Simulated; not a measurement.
## GaN (F-43m) under biaxial strain in the (001) plane

Aim: how do the optical modes of GaN (F-43m) shift and split under this strain?

Method: DFT LDA, scalar-relativistic, plane waves, PAW; PAW set soft_1.

### Step 1. Set-up

It takes space group F-43m (No. 216, cubic). The conventional cell has a = 4.507 Å, b = 4.507 Å, c = 4.507 Å, α = 90.00°, β = 90.00°, γ = 90.00°. N has 4 Ga at 1.95 Å nearest. Nearest to Ga lie 4 N at 1.95 Å. Farther neighbours and most contacts between anions are not listed.

Coordinates:

```cif
data_structure
_symmetry_space_group_name_H-M 'F-43m'
_symmetry_Int_Tables_number 216
_cell_length_a 4.5070
_cell_length_b 4.5070
_cell_length_c 4.5070
_cell_angle_alpha 90.000
_cell_angle_beta 90.000
_cell_angle_gamma 90.000
_cell_volume 91.55
loop_
_atom_site_label
_atom_site_type_symbol
_atom_site_symmetry_multiplicity
_atom_site_Wyckoff_symbol
_atom_site_fract_x
_atom_site_fract_y
_atom_site_fract_z
_atom_site_occupancy
N1 N 4 d 0.25000 0.25000 0.75000 1
Ga1 Ga 4 a 0.00000 0.00000 0.00000 1
```

### Step 2. Relaxation

The cell and atoms are relaxed, since residual forces and stress would shift the frequencies.

The input, input.yaml:

```yaml
crystal:
  lattice:
    - [0.0, 2.2535006075, 2.2535006075]
    - [2.2535006075, 0.0, 2.2535006075]
    - [2.2535006075, 2.2535006075, 0.0]
  atoms:
    - { symbol: "N", position: [0.25, 0.25, 0.25] }
    - { symbol: Ga, position: [0.0, 0.0, 0.0] }
kpoints:
  mp_grid: { grid: [10, 10, 10] }
hamiltonian:
  xc: lda
  pseudopotentials: { kind: paw, paw: { folder: soft_1 }, xc_functional: pbe }
scf:
  occupations: { method: gaussian, width: 0.02 }
output:
  forces: true
  stress: true
  eigenvalues: true
relax:
  adjacent_minimum: "off"
  f_tol: 0.005
  max_steps: 80
  cell: { stress_tol: 0.05 }
```

Launch:

```
> dft run input.yaml --threads 4 --pin off --max-ram 10240MiB --backend cpu --events-out ev --progress --plain --runs-dir out
```

Numbers of over 12 decimals in the logs are rounded to 6 here.

Log:

```text
Engine: dft, x86_64-unknown-linux-gnu
Pseudopotentials: kind: paw
Pseudopotential: N, paw, valence charge 5, recommended cutoff 420 eV (normal), soft_1/N.paw
Pseudopotential: Ga, paw, valence charge 13, recommended cutoff 420 eV (normal), soft_1/Ga.paw
Functional definition: SPW92
  exchange = slater_x
  correlation = pw_c
Crystal: 2 atoms, lattice volume = 22.888 Å³
Basis set: ecut = 420 eV, 459 PW (Γ)
Bands: 13, of which v1, the nominal top of the filled ones, is band 9 counted from 1 (8 counted from 0)
Symmetry: 24 space group operations
Space group: F-43m (ITA 216), of the structure as read, at distance tolerance 2.8e-5 Å
k-points: 47 of 1000 (time reversal used)
Non-local potential: N, projectors of the file, l = 0: 2, l = 1: 2, l = 2: 1
Non-local potential: Ga, projectors of the file, l = 0: 2, l = 1: 2, l = 2: 3, l = 3: 1
PAW form: soft (Blöchl's): semilocal exchange-correlation on the pseudo side does not see the compensation charge
PAW frozen core: N, regenerated for the run's functional, and the local potential with it (the file was generated under x = pbe(κ = 0.804, μ = 0.219515), c = pbe(β = 0.066725))
PAW frozen core: Ga, regenerated for the run's functional, and the local potential with it (the file was generated under x = pbe(κ = 0.804, μ = 0.219515), c = pbe(β = 0.066725))
PAW one-centre angular grid: N, 110 points (default); XC on 64 Gauss nodes
PAW one-centre angular grid: Ga, 590 points (default); XC on 64 Gauss nodes
Initial density: superposition of atomic densities (chi_scale 0.1, normalization cell, long waves kept (reshape's long-wave potential 0.00 eV rms))
Initial wavefunctions: pseudopotential atomic-orbital guess
Functional: x = slater, c = lda
SCF iter   1: F=—  HF=-4082.668763 eV  |F-HF|=—  |Δ(HF+E_count)|=         —  Δρ=1.02e-1  dr2=2.07e0  ethr=3.10e-3  ⟨swp⟩=4.8  Hψ=3139  notcnv=0
preconditioner: auto → none  [insulator: Δε(μ)=2.582 eV  Ē_g=19.053 eV  σ=0.020 eV  W_gap=1.00  n_scr=8 (ndim 8)  ℏωp=32.9 eV  f_vac=0.000  D(μ)=0.00/eV (n_scr^D=0)  ε∞_Penn≈4.0]
SCF iter   2: F=—  HF=-4082.150932 eV  |F-HF|=—  |Δ(HF+E_count)|=   5.18e-1  Δρ=3.89e-2  dr2=2.88e-1  ethr=3.10e-3  ⟨swp⟩=2.6  Hψ=1415  notcnv=0
SCF iter   3: F=—  HF=-4082.079172 eV  |F-HF|=—  |Δ(HF+E_count)|=   7.18e-2  Δρ=1.14e-2  dr2=1.19e-2  ethr=1.60e-3  ⟨swp⟩=2.9  Hψ=1164  notcnv=0
SCF iter   4: F=—  HF=-4082.071535 eV  |F-HF|=—  |Δ(HF+E_count)|=   7.64e-3  Δρ=1.81e-3  dr2=3.04e-4  ethr=6.64e-5  ⟨swp⟩=2.0  Hψ=1273  notcnv=0
SCF iter   5: F=—  HF=-4082.071384 eV  |F-HF|=—  |Δ(HF+E_count)|=   1.51e-4  Δρ=2.82e-4  dr2=6.51e-6  ethr=1.69e-6  ⟨swp⟩=2.0  Hψ=1216  notcnv=0
SCF iter   6: F=—  HF=-4082.071387 eV  |F-HF|=—  |Δ(HF+E_count)|=   2.96e-6  Δρ=1.69e-5  dr2=3.23e-8  ethr=5.56e-10  ⟨swp⟩=3.6  Hψ=3070  notcnv=0
SCF iter   7: F=-4082.071387 eV  HF=-4082.071387 eV  |F-HF|=4.09e-12  |Δ(HF+E_count)|=   4.52e-9  Δρ=1.03e-6  dr2=9.94e-11  ethr=1.80e-10  ⟨swp⟩=1.9  Hψ=2061  notcnv=0
SCF 1 converged in 7 iterations: F = -4082.071387 eV  dr2 = 9.94e-11
  greatest PAW one-centre occupation: 0.996 electrons in one spin orbital (limit 2), on the Ga atom at site 1 (counted from 0), in its partial waves of l = 2
relax step   1: F+E_penalty+E_count = -4082.07138677 eV  Δ(F+E_penalty+E_count) = +0.000e0 eV  max|allowed force component| = 5.551e-17 eV/Å  Δτ_max = 0.0000 Å  P = -6.500 GPa  Ω = 22.888 Å³  (7 SCF iters, dr2 threshold 1.00e-7 eV, accepted)
Crystal: 2 atoms, lattice volume = 22.421 Å³
Basis set: ecut = 420 eV, 411 PW (Γ)
Initial density: handed on by an earlier stage of this run
Initial wavefunctions: those handed on with the density
iter 1 solved again at ethr=2.24e-5 eV; its pass at ethr=3.10e-3 eV (dr2=4.02e-3 eV) is discarded
SCF iter   1: F=—  HF=-4082.087159 eV  |F-HF|=—  |Δ(HF+E_count)|=         —  Δρ=4.12e-3  dr2=4.09e-3  ethr=2.24e-5  ⟨swp⟩=1.0  Hψ=3928  notcnv=0
preconditioner: auto → none  [insulator: Δε(μ)=1.904 eV  Ē_g=18.830 eV  σ=0.020 eV  W_gap=1.00  n_scr=8 (ndim 8)  ℏωp=33.3 eV  f_vac=0.000  D(μ)=0.00/eV (n_scr^D=0)  ε∞_Penn≈4.1]
SCF iter   2: F=—  HF=-4082.086102 eV  |F-HF|=—  |Δ(HF+E_count)|=   1.06e-3  Δρ=1.34e-3  dr2=4.96e-4  ethr=2.24e-5  ⟨swp⟩=2.7  Hψ=1027  notcnv=0
SCF iter   3: F=—  HF=-4082.085976 eV  |F-HF|=—  |Δ(HF+E_count)|=   1.26e-4  Δρ=3.72e-4  dr2=1.44e-5  ethr=2.75e-6  ⟨swp⟩=2.6  Hψ=979  notcnv=0
SCF iter   4: F=—  HF=-4082.085965 eV  |F-HF|=—  |Δ(HF+E_count)|=   1.09e-5  Δρ=1.07e-4  dr2=1.07e-6  ethr=8.00e-8  ⟨swp⟩=2.1  Hψ=958  notcnv=0
iter 5 did not close the SCF: its close was put off for the readings that it lacked (scf_convergence_deferred on its scf_iter line)
SCF iter   5: F=-4082.085965 eV  HF=-4082.085965 eV  |F-HF|=4.37e-9  |Δ(HF+E_count)|=   9.96e-8  Δρ=1.09e-5  dr2=9.02e-9  ethr=5.94e-9  ⟨swp⟩=2.1  Hψ=1030  notcnv=0
SCF iter   6: F=-4082.085965 eV  HF=-4082.085965 eV  |F-HF|=1.64e-11  |Δ(HF+E_count)|=   6.54e-9  Δρ=8.34e-7  dr2=8.40e-11  ethr=5.01e-11  ⟨swp⟩=1.1  Hψ=1936  notcnv=0
SCF 2 converged in 6 iterations: F = -4082.085965 eV  dr2 = 8.40e-11
relax step   2: F+E_penalty+E_count = -4082.08596511 eV  Δ(F+E_penalty+E_count) = -1.458e-2 eV  max|allowed force component| = 2.660e-17 eV/Å  Δτ_max = 0.0000 Å  P = -2.697 GPa  Ω = 22.421 Å³  energy of the carried Pulay correction = +1.081e-3 eV  (6 SCF iters, dr2 threshold 2.00e-7 eV, accepted)
Crystal: 2 atoms, lattice volume = 22.102 Å³
iter 1 solved again at ethr=1.11e-5 eV; its pass at ethr=3.10e-3 eV (dr2=2.00e-3 eV) is discarded
SCF iter   1: F=—  HF=-4082.089884 eV  |F-HF|=—  |Δ(HF+E_count)|=         —  Δρ=2.94e-3  dr2=2.04e-3  ethr=1.11e-5  ⟨swp⟩=1.4  Hψ=3580  notcnv=0
preconditioner: auto → none  [insulator: Δε(μ)=1.988 eV  Ē_g=18.939 eV  σ=0.020 eV  W_gap=1.00  n_scr=8 (ndim 8)  ℏωp=33.5 eV  f_vac=0.000  D(μ)=0.00/eV (n_scr^D=0)  ε∞_Penn≈4.1]
SCF iter   2: F=—  HF=-4082.089353 eV  |F-HF|=—  |Δ(HF+E_count)|=   5.31e-4  Δρ=9.57e-4  dr2=2.48e-4  ethr=1.11e-5  ⟨swp⟩=2.6  Hψ=1011  notcnv=0
SCF iter   3: F=—  HF=-4082.089290 eV  |F-HF|=—  |Δ(HF+E_count)|=   6.24e-5  Δρ=2.92e-4  dr2=8.82e-6  ethr=1.38e-6  ⟨swp⟩=2.9  Hψ=1002  notcnv=0
SCF iter   4: F=—  HF=-4082.089283 eV  |F-HF|=—  |Δ(HF+E_count)|=   7.33e-6  Δρ=8.23e-5  dr2=6.01e-7  ethr=4.90e-8  ⟨swp⟩=2.2  Hψ=974  notcnv=0
iter 5 did not close the SCF: its close was put off for the readings that it lacked (scf_convergence_deferred on its scf_iter line)
SCF iter   5: F=-4082.089283 eV  HF=-4082.089283 eV  |F-HF|=1.06e-9  |Δ(HF+E_count)|=   8.80e-8  Δρ=6.35e-6  dr2=3.18e-9  ethr=3.34e-9  ⟨swp⟩=2.0  Hψ=859  notcnv=0
SCF iter   6: F=-4082.089283 eV  HF=-4082.089283 eV  |F-HF|=1.05e-10  |Δ(HF+E_count)|=   2.03e-9  Δρ=8.27e-7  dr2=9.95e-11  ethr=1.76e-11  ⟨swp⟩=1.3  Hψ=1863  notcnv=0
SCF 3 converged in 6 iterations: F = -4082.089283 eV  dr2 = 9.95e-11
relax step   3: F+E_penalty+E_count = -4082.08928301 eV  Δ(F+E_penalty+E_count) = -3.318e-3 eV  max|allowed force component| = 3.701e-17 eV/Å  Δτ_max = 0.0000 Å  P = +0.160 GPa  Ω = 22.102 Å³  energy of the carried Pulay correction = +1.833e-3 eV  (6 SCF iters, dr2 threshold 2.00e-7 eV, accepted)
[...]
relax step   4: F+E_penalty+E_count = -4082.08924968 eV  Δ(F+E_penalty+E_count) = +3.333e-5 eV  max|allowed force component| = 3.412e-17 eV/Å  Δτ_max = 0.0000 Å  P = -0.004 GPa  Ω = 22.119 Å³  energy of the carried Pulay correction = +1.791e-3 eV  (6 SCF iters, dr2 threshold 6.44e-8 eV, accepted)
[...]
relax step   5: F+E_penalty+E_count = -4082.08780461 eV  Δ(F+E_penalty+E_count) = +1.445e-3 eV  max|allowed force component| = 1.735e-17 eV/Å  Δτ_max = 0.0000 Å  P = -0.107 GPa  Ω = 22.119 Å³  stress off target by 1.07e-1 GPa  SCF on the basis re-selected at this cell (its energy is not comparable with the rows above)  (6 SCF iters)
[...]
relax step   6: F+E_penalty+E_count = -4082.08783562 eV  Δ(F+E_penalty+E_count) = -3.101e-5 eV  max|allowed force component| = 1.503e-17 eV/Å  Δτ_max = 0.0000 Å  P = -0.001 GPa  Ω = 22.108 Å³  energy of the carried Pulay correction = +2.715e-5 eV  (6 SCF iters, dr2 threshold 2.85e-8 eV, accepted)
iter 1 solved again at ethr=2.05e-8 eV; its pass at ethr=3.10e-3 eV (dr2=3.68e-6 eV) is discarded
SCF iter   1: F=—  HF=-4082.087777 eV  |F-HF|=—  |Δ(HF+E_count)|=         —  Δρ=5.48e-6  dr2=9.93e-10  ethr=2.05e-8  ⟨swp⟩=3.2  Hψ=4954  notcnv=0
preconditioner: auto → none  [insulator: Δε(μ)=1.961 eV  Ē_g=18.927 eV  σ=0.020 eV  W_gap=1.00  n_scr=8 (ndim 8)  ℏωp=33.5 eV  f_vac=0.000  D(μ)=0.00/eV (n_scr^D=0)  ε∞_Penn≈4.1]
SCF iter   2: F=—  HF=-4082.087778 eV  |F-HF|=—  |Δ(HF+E_count)|=   1.60e-6  Δρ=2.80e-6  dr2=2.96e-10  ethr=5.52e-12  ⟨swp⟩=2.0  Hψ=1024  notcnv=0
SCF iter   3: F=—  HF=-4082.087778 eV  |F-HF|=—  |Δ(HF+E_count)|=  1.44e-10  Δρ=6.47e-7  dr2=2.18e-11  ethr=1.65e-12  ⟨swp⟩=2.3  Hψ=1011  notcnv=0
iter 4 did not close the SCF: its close was put off for the readings that it lacked (scf_convergence_deferred on its scf_iter line)
SCF iter   4: F=-4082.087778 eV  HF=-4082.087778 eV  |F-HF|=1.36e-12  |Δ(HF+E_count)|=  2.27e-11  Δρ=1.50e-7  dr2=1.38e-12  ethr=1.00e-12  ⟨swp⟩=2.0  Hψ=832  notcnv=0
iter 5 did not close the SCF: its close was put off for the readings that it lacked (scf_convergence_deferred on its scf_iter line)
SCF iter   5: F=-4082.087778 eV  HF=-4082.087778 eV  |F-HF|=9.09e-13  |Δ(HF+E_count)|=  4.55e-13  Δρ=1.25e-8  dr2=8.04e-15  ethr=1.00e-12  ⟨swp⟩=1.0  Hψ=611  notcnv=0
iter 6 did not close the SCF: its close was put off for the readings that it lacked (scf_convergence_deferred on its scf_iter line)
SCF iter   6: F=-4082.087778 eV  HF=-4082.087778 eV  |F-HF|=9.09e-13  |Δ(HF+E_count)|=  1.36e-12  Δρ=1.56e-9  dr2=1.97e-16  ethr=1.00e-12  ⟨swp⟩=1.0  Hψ=611  notcnv=0
iter 7 did not close the SCF: its close was put off for the readings that it lacked (scf_convergence_deferred on its scf_iter line)
SCF iter   7: F=-4082.087778 eV  HF=-4082.087778 eV  |F-HF|=0.00e0  |Δ(HF+E_count)|=    0.00e0  Δρ=2.17e-10  dr2=5.93e-18  ethr=1.00e-12  ⟨swp⟩=1.0  Hψ=611  notcnv=0
SCF iter   8: F=-4082.087778 eV  HF=-4082.087778 eV  |F-HF|=9.09e-13  |Δ(HF+E_count)|=    0.00e0  Δρ=3.19e-11  dr2=1.34e-19  ethr=1.00e-12  ⟨swp⟩=1.2  Hψ=1464  notcnv=0
SCF 7 converged in 8 iterations: F = -4082.087778 eV  dr2 = 1.34e-19
relax step   7: F+E_penalty+E_count = -4082.08777815 eV  Δ(F+E_penalty+E_count) = +5.747e-5 eV  max|allowed force component| = 1.156e-17 eV/Å  Δτ_max = 0.0000 Å  P = -0.001 GPa  Ω = 22.108 Å³  stress off target by 1.38e-3 GPa  SCF on the basis re-selected at this cell (its energy is not comparable with the rows above)  (8 SCF iters)
basis re-selected at this cell: Δ(F+E_penalty+E_count) = +5.747e-5 eV, ΔP = -0.001 GPa vs the last step (what re-selecting the basis moved, of the pressure what is left beyond the Pulay correction that the steps carried, after the strain that the cell walked since its last selection, with what the two solves' SCF thresholds leave and, on support functions, any second-order correction that the steps lacked; it is no m [...]
SCF converged after 8 iterations
Free energy (F): -4082.087778 eV
Harris-Foulkes:  -4082.087778 eV  (|F-HF|=9.09e-13)
Internal energy: -4082.087778 eV  (E = F + TS)
E sigma→0 (E₀):  -4082.087778 eV
Fermi energy:    10.786264 eV
--- Per-component energies (eV) ---
  E_band       = -4.800309
  E_kinetic    = 241.784932
  E_local      = -1390.188623  (includes V_loc(G=0)·N_el)
  E_nonlocal   = -51.791858
  E_hartree    = 883.352142
  E_xc         = -121.845786
  E_vxc        = -131.438246  (∫ρ·V_xc dr)
  E_paw        = -2039.317283  (= ΣΔE_a)
  E_vpaw       = -439.871437  (= ΣTr[D̂ρ^β])
  E_aug_tail   = 0.000639  (compensation charges beyond the density's cutoff)
  E_ewald      = -1605.890465
  E_core_change = 1.808525  (= ΣΔE_core)
  E_smearing   = -0.000000  (= −TS)
  E_closure    = 0.000000  (closes the sum)
  Σ components = -4082.087778   (vs F -4082.087778, Δ=0.00e0)
--- Forces (eV/Å), atoms counted from 1 ---
  atom   1  N     -0.00000000     0.00000000     0.00000000
  atom   2  Ga    -0.00000000     0.00000000     0.00000000
  max |Σ_I F_I| component: 5.09e-17 eV/Å
--- Stress (GPa, compression-positive) ---
       -0.001384      -0.000000      -0.000000
       -0.000000      -0.001384       0.000000
       -0.000000       0.000000      -0.001384
  P = ⅓ Tr σ = -0.0014 GPa (-0.014 kbar)
--- Band table (eV; the first three rows and the last of 47) ---
  k-point 0: bands = [... 5 lower, -3.4683, 9.8055, 9.8055, 9.8055, 11.7668, 20.1474, 20.1474, 20.1474]
  k-point 1: bands = [... 5 lower, -3.4698, 8.7244, 9.6920, 9.6920, 12.5799, 19.6436, 20.3182, 20.3182]
  k-point 2: bands = [... 5 lower, -3.4687, 6.8628, 9.4143, 9.4143, 13.6387, 18.8623, 20.5904, 20.5904]
  k-point 46: bands = [... 5 lower, -1.3030, 3.8369, 6.0209, 6.0263, 15.6019, 18.1657, 20.6834, 20.9635]
--- Relaxed structure (5 steps of the walk, 5 accepted, 2 SCFs on fresh bases) ---
  F+E_penalty+E_count = -4082.08777815 eV   max|allowed force component| = 1.156e-17 eV/Å   (the final SCF, on the basis selected at the relaxed cell)
  cell:  # Å, volume = 22.1077 Å³
    - [0, 2.227603, 2.227603]
    - [2.227603, 0, 2.227603]
    - [2.227603, 2.227603, 0]
  atoms:
    - { symbol: N, position: [0.25, 0.25, 0.25] }
    - { symbol: Ga, position: [0, 0, 0] }
```

It took 7.2 s on 4 threads of Intel Xeon at 2.70GHz, shared host; peak memory 0.35 GiB; 23 s of CPU time.

Relaxation path:

```tsv
step	energy less that of the first step (eV)	largest force component (eV/Å)	pressure (GPa)	volume (Å³)
1	0.0000	0.0000	-6.50	22.89
2	-0.0146	0.0000	-2.70	22.42
3	-0.0179	0.0000	0.16	22.10
4	-0.0179	0.0000	0.00	22.12
5*	-0.0164	0.0000	-0.11	22.12
6	-0.0164	0.0000	0.00	22.11
7*	-0.0164	0.0000	0.00	22.11
```

Relaxation steps marked * repeat the geometry before them on a plane-wave basis chosen anew for their cell, so energy and pressure can jump there.

Forces are held to the 24 operations that the run works with; a distortion that breaks them can't arise in this run.

```tsv
conventional cell, symmetrised	before	after	change
a (Å)	4.507	4.455	-1.1 %
b (Å)	4.507	4.455	-1.1 %
c (Å)	4.507	4.455	-1.1 %
volume (Å³/atom)	11.44	11.05	-3.4 %
```

Final coordinates:

```cif
data_structure
_symmetry_space_group_name_H-M 'P 1'
_symmetry_Int_Tables_number 1
_cell_length_a 3.1503
_cell_length_b 3.1503
_cell_length_c 3.1503
_cell_angle_alpha 60.000
_cell_angle_beta 60.000
_cell_angle_gamma 60.000
_cell_volume 22.11
loop_
_atom_site_label
_atom_site_type_symbol
_atom_site_fract_x
_atom_site_fract_y
_atom_site_fract_z
_atom_site_occupancy
N1 N 0.25000 0.25000 0.25000 1
Ga2 Ga 0.00000 0.00000 0.00000 1
```

Numbers from this step:

* pressure: -0.001384 GPa
* gap on the k-mesh: 1.961 eV
* volume per atom: 11.05 Å³

In this step the volume went from 11.44 to 11.05 Å³/atom.

### Step 3. Tight relaxation

Phonons need small forces and stress, so the relaxation is finished with tight tolerances on 12×12×12 k points.

input.yaml, the sections that differ from step 2:

```yaml
crystal:
  lattice:
    - [0.0, 2.227602511, 2.227602511]
    - [2.227602511, 0.0, 2.227602511]
    - [2.227602511, 2.227602511, 0.0]
  atoms:
    - { symbol: "N", position: [0.25, 0.25, 0.25] }
    - { symbol: Ga, position: [0.0, 0.0, 0.0] }
kpoints:
  mp_grid: { grid: [12, 12, 12] }
scf:
  occupations: { method: fixed }
relax:
  adjacent_minimum: "off"
  f_tol: 0.001
  max_steps: 60
  cell: { stress_tol: 0.01 }
# hamiltonian, output: as in step 2
```

Log:

```text
[...]
Crystal: 2 atoms, lattice volume = 22.108 Å³
Basis set: ecut = 420 eV, 411 PW (Γ)
Bands: 13, of which v1, the nominal top of the filled ones, is band 9 counted from 1 (8 counted from 0)
Symmetry: 24 space group operations
[...]
k-points: 72 of 1728 (time reversal used)
[...]
k-point 71: bands = [... 5 lower, -1.2721, 3.8936, 5.9120, 5.9422, 15.9946, 18.3826, 20.2309, 20.8609]
--- Relaxed structure (1 steps of the walk, 1 accepted, 1 SCFs on fresh bases) ---
[...]
cell:  # Å, volume = 22.1077 Å³
    - [0.0, 2.227602511, 2.227602511]
    - [2.227602511, 0.0, 2.227602511]
    - [2.227602511, 2.227602511, 0.0]
  atoms:
    - { symbol: N, position: [0.250000, 0.250000, 0.250000] }
    - { symbol: Ga, position: [0.0, 0.0, 0.0] }
[key lines of the parts left out:]
SCF converged after 5 iterations
Free energy (F): -4082.087848 eV
Fermi energy:    9.805454 eV
P = ⅓ Tr σ = -0.0007 GPa (-0.007 kbar)
```

The job ended after 2.4 s (4 threads; peak memory 0.35 GiB).

Little changed from the start: no atom moved by 0.005 Å and no cell edge by 0.1 %.

Numbers from this step:

```
pressure : -7.36e-4 GPa
```

The forces vanish by symmetry and the pressure is -0.001 GPa, within the tolerances set. The cell now holds 11.05 Å³/atom.

(Continued in part 2 of 3.)

[Logs are printed without paths, hosts, clocks, repeated set-up lines and the standing remarks that a program may print on its own settings, such as how far it seeks lower states.]

[Hosts, paths, dates, database ids (printed as entryN), source tags and the programs' standing remarks are cut or masked in the printed files.]
